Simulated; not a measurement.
SnO2 (1T monolayer) from LDA to hybrids

All numbers come from an electronic-structure code. Simulation only: non-magnetic, and no claim that this is the phase found in nature.

The cell is a free-standing 1T monolayer of SnO2; cell and atoms were relaxed with r2SCAN. The sheet's in-plane cell has a = 3.189 Å, b = 3.189 Å (γ = 120.0°), and its outermost atoms lie 1.98 Å apart along the normal. Sn is surrounded by 6 O at 2.09 Å; O is surrounded by 3 Sn at 2.09 Å.

```xyz
3
Lattice="3.1889 0.0000 0.0000 -1.5945 2.7617 0.0000 0.0000 0.0000 28.5337" Properties=species:S:1:pos:R:3 pbc="T T F"
Sn    0.0000    0.0000    9.0000
O     0.0000    1.8411    9.9912
O     1.5945    0.9206    8.0088
```
Periodic in the plane only; c spans the vacuum.

Relaxed lattice by functional, symmetry kept:

| functional | k mesh | a (Å) | thickness (Å) |
| --- | --- | --- | --- |
| PBE | 12×12×1 | 3.227 | 2.02 |
| r2SCAN | 12×12×1 | 3.189 | 1.98 |
| PBEsol | 12×12×1 | 3.192 | 2.01 |
| LDA | 12×12×1 | 3.171 | 1.98 |
| HSE06 | 6×6×1 | 3.183 | 1.96 |

On this one geometry the levels give:
```tsv
level	k mesh	gap (eV)	kind	edges	least direct gap (eV)
LDA	12×12×1	2.75	indirect	K–Γ (0.27) → Γ	3.39
PBE	12×12×1	2.87	indirect	K–Γ (0.25) → Γ	3.50
PBE+SOC	12×12×1	2.88	indirect	K–Γ (0.27) → Γ	3.50
r2SCAN	12×12×1	3.44	indirect	K–Γ (0.27) → Γ	4.06
HSE06	6×6×1	4.46	indirect	K–Γ (0.27) → Γ	5.06
HSE06+SOC	6×6×1	4.47	indirect	K–Γ (0.27) → Γ	5.06
PBE0	6×6×1	5.21	indirect	K–Γ (0.27) → Γ	5.80
Hartree-Fock	6×6×1	12.80	indirect	M → Γ	13.30
```
PBE: smearing of 0.02 eV; the others have fixed occupations.
Wave cutoffs: 420 eV, 500 eV (r2SCAN).
Points off the special ones are mesh points or PBE's searched band edges, reused at the other levels. Set aside, since their points miss a band edge that the other levels read or their mesh is too coarse: LC-ωPBE.

With HSE06 the valence top lies at K–Γ (0.27 of the way from K) and the conduction bottom at Γ, 4.46 eV higher; the smallest vertical gap, at Γ–M (0.10 of the way from Γ), is 5.06 eV. Spin-orbit coupling changes the PBE gap by 0.00 eV, to 2.88 eV. Spin-orbit coupling changes the HSE06 gap by 0.00 eV, to 4.47 eV.

r2SCAN covers 36 % of the step from PBE to HSE06. For gaps to 0.1 eV, spin-orbit coupling (up to 0.01 eV here) can be left out. All these functionals give a gap of the same kind, indirect.

Only the levels marked +SOC include spin-orbit coupling.

The meshes of the hybrids are coarse, so their gaps aren't converged to the digits shown.

Wall times with 3 atoms in the input, where recorded: LDA single point, 3.5 s; PBE band structure, 5.7 s; r2SCAN single point, 8.8 s. They ran on 2 threads (processor not recorded). Launch command: `dft run input.yaml --threads 2 --pin off --max-ram 29491MiB --backend cpu --events-out ev --progress --plain --runs-dir out`. Each time covers all that its run computed. The program was a development build.
